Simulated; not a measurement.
TiO2: sound and stiffness along [100], [110] and [111]

Method: DFT HSE06, scalar-relativistic, plane waves, PAW. Cutoff 420 eV, 6×6×6 k-points (Γ-centred), fixed occupations. No spin polarisation.

The cell is fixed (symmetry leaves no force on the atoms) and stands under 0.0 GPa:
```
Ti O
1.0
     0.00000    2.38560    2.38560
     2.38560    0.00000    2.38560
     2.38560    2.38560    0.00000
Ti O
1 2
Direct
  0.00000 0.00000 0.00000
  0.25000 0.25000 0.25000
  0.75000 0.75000 0.75000
```

The cell is the ideal cubic fluorite prototype; this isn't the usual structure of the compound.

With ions relaxed, on the cubic axes: C11 = 700.8, C12 = 84.1, C44 = 43.8 GPa. The density is 4.884 g/cm³.

Problem. Is the crystal stable against strain, and how anisotropic is it?

Solution. Born's conditions hold: C11 + 2C12 = 869.1, C11 − C12 = 616.7 and C44 = 43.8 GPa are all positive. B = (C11 + 2C12)/3 = 289.7 GPa. The two shear moduli are C44 and C′ = (C11 − C12)/2 = 308.3 GPa, so Zener's ratio is A = C44/C′ = 0.14: the shear C44 is the soft one, as in NaCl, KCl, the halide perovskites and the bcc metals V, Nb, Cr and Mo. The Cauchy pressure C12 − C44 is 40.3 GPa; it would vanish for pair forces between atoms on inversion centres at zero pressure, and a positive value is usual with metallic or many-body binding, and where atoms off inversion centres relax under shear, which lowers C44.

Problem. Give the sound speeds along the three symmetry directions.

Solution. The Christoffel equation gives ρv² for each branch:
| direction | branch | ρv² | GPa | v (m/s) |
| --- | --- | --- | --- | --- |
| [100] | L | C11 | 700.8 | 11979 |
| [100] | T (×2) | C44 | 43.8 | 2995 |
| [110] | L | (C11 + C12 + 2C44)/2 | 436.3 | 9451 |
| [110] | T, u ∥ [001] | C44 | 43.8 | 2995 |
| [110] | T, u ∥ [1-10] | (C11 − C12)/2 | 308.3 | 7945 |
| [111] | L | (C11 + 2C12 + 4C44)/3 | 348.1 | 8442 |
| [111] | T (×2) | (C11 − C12 + C44)/3 | 220.2 | 6714 |

Problem. How does Young's modulus depend on direction?

Solution. Inverting gives S11 = 1.465, S12 = -0.157, S44 = 22.826 TPa⁻¹. Along a unit vector (l, m, n), 1/E = S11 − 2(S11 − S12 − S44/2)(l²m² + m²n² + n²l²), where the last bracket is 0, 1/4 and 1/3 for [100], [110] and [111]: E = 683, 157 and 125 GPa. With A < 1 the cube edge is stiffest. For a film on (001), the biaxial modulus is C11 + C12 − 2C12²/C11 = 765 GPa and the normal strain is −2C12/C11 = -0.24 times the in-plane one.

Cost: 2 runs of about 8.2 core-minutes in all, on Arm Neoverse V1 (shared hosts).